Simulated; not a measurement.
# EuCl3 (ReO3 type): a single-point run

The task is a single-point run on EuCl3 (ReO3 type). The structure is shown as the input types it.

Method: DFT PBE+U, scalar-relativistic, plane waves, PAW.

**1. Starting point**

Symmetry: Pm-3m, No. 221, cubic system. The conventional cell has a = 5.394 Å, b = 5.394 Å, c = 5.394 Å, α = 90.00°, β = 90.00°, γ = 90.00°. Eu (site symmetry m-3m) is surrounded by 6 Cl at 2.70 Å. Around Cl (site symmetry 4/mmm) lie 2 Eu at 2.70 Å.

As a file:

```
Eu Cl
1.0
     5.39438    0.00000    0.00000
     0.00000    5.39438    0.00000
     0.00000    0.00000    5.39438
Eu Cl
1 3
Direct
  0.00000 0.00000 0.00000
  0.50000 0.00000 0.00000
  0.00000 0.00000 0.50000
  0.00000 0.50000 0.00000
```

**2. The calculation**

Input file input.yaml:

```yaml
crystal:
  lattice:
    - [5.3943820252, 0.0, 0.0]
    - [0.0, 5.3943820252, 0.0]
    - [0.0, 0.0, 5.3943820252]
  atoms:
    - { symbol: Eu, position: [0.0, 0.0, 0.0], spin: 6.0 }
    - { symbol: Cl, position: [0.5, 0.0, 0.0] }
    - { symbol: Cl, position: [0.0, 0.0, 0.5] }
    - { symbol: Cl, position: [0.0, 0.5, 0.0] }
basis:
  ecutwfc: 420
  ecutrho_ratio: 2
kpoints:
  mp_grid: { grid: [6, 6, 6] }
hamiltonian:
  xc: pbe
  hubbard: { sites: [{ species: Eu, l: f, u_eff: 6.0 }] }
scf:
  occupations: { method: gaussian, width: 0.05 }
  max_iter: 100
output:
  forces: true
  stress: true
magnetization:
  spin_polarized: true
```

Command:

```console
$ dft run input.yaml --threads 2 --pin off --max-ram 2662MiB --backend cpu --events-out ev --progress --plain --runs-dir out
```

Q: Will this input give a usable result? If not, why, and what should change?

The run converged and reported no error, with warnings (cutoff below recommended, given moment on shells). Its log warns: «basis.ecutrho_ratio = 2 (ecutrho = 840 eV) is below the records' recommended 1680 eV»

In the input, basis.ecutrho_ratio is 2. The risk: density grid too coarse. The run converged, but that does not make its result sound.

Run again and compare: set basis.ecutrho_ratio to 4.

Of two timed runs behind this (inputs of 4 atoms), the shorter took 59 s of wall time and the longer 99 s, on 2 threads of Arm Neoverse V2. The hosts were shared, and the program was a development build.
